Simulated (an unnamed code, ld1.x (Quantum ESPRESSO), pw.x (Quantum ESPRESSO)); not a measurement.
## What a changed setting does to a pw.x run (fcc Zn)

Potential: PAW, ld1.x (Quantum ESPRESSO) 7.5, LDA (PW92); core [Ne], reference 3s2 3p6 3d10 4s2 4p0; waves: 3s (bound): rcut 0.90, rcutus 1.00 bohr; 4s (bound): rcut 0.90, rcutus 1.00 bohr; 3p (bound): rcut 1.05, rcutus 1.40 bohr; 4p (bound, empty): rcut 1.05, rcutus 1.40 bohr; 3d (bound): rcut 1.45, rcutus 1.70 bohr; 3d channel at 3.3 Ry: rcut 1.45, rcutus 1.70 bohr; local part: all-electron potential smoothed inside 1.55 bohr (lloc = -1); core correction: Bessel-smoothed model core inside 0.55 bohr; augmentation: PSQ, inside the norm-conserving radii.

The reference run (k-mesh 15³, cutoffs 135/900 Ry, Fermi–Dirac 0.01 Ry, mixing_beta 0.4, conv_thr 1e-9, no spin) gives 0.74 GPa at 13.534 Å³/atom, where all-electron LAPW gives -0.06 GPa. This run, with its own iteration cap, changes ecutwfc to 3, a wrong or extreme entry chosen on purpose.

```
&control
  calculation='scf', prefix='x', pseudo_dir='./', outdir='./tmp', tstress=.true., disk_io='none'
/
&system
  ibrav=0, nat=1, ntyp=1, ecutwfc=3, ecutrho=900, nbnd=18,
  occupations='smearing', smearing='fd', degauss=0.01
/
&electrons
  conv_thr=1e-09, mixing_beta=0.4, electron_maxstep=70
/
ATOMIC_SPECIES
Zn 1.0 Zn.UPF
CELL_PARAMETERS angstrom
  0.00000000 1.89146681 1.89146681
  1.89146681 0.00000000 1.89146681
  1.89146681 1.89146681 0.00000000
ATOMIC_POSITIONS crystal
Zn 0.0000 0.0000 0.0000
K_POINTS automatic
15 15 15 0 0 0
```

```bash
pw.x < Zn.scf.in > Zn.scf.out
```

Task: How does the run end?

Result: It stops with "memory_report: more bands than PWs!".

```
Message from routine setup:
     using ibrav=0 with symmetry is DISCOURAGED, use correct ibrav instead
     lattice parameter (alat)  =       5.0549  a.u.
     unit-cell volume          =      91.3320 (a.u.)^3
     number of electrons       =        20.00
     number of Kohn-Sham states=           18
     kinetic-energy cutoff     =       3.0000  Ry
     charge density cutoff     =     900.0000  Ry
     scf convergence threshold =      1.0E-09
     Exchange-correlation= SLA  PW   NOGX NOGC
     number of k points=   120  Fermi-Dirac smearing, width (Ry)=  0.0100
     Error in routine memory_report (1):
     more bands than PWs!
```

The run took about 0.1 s on one core of a shared host (Neoverse-V2, 192 threads, 742 GiB, load 50).
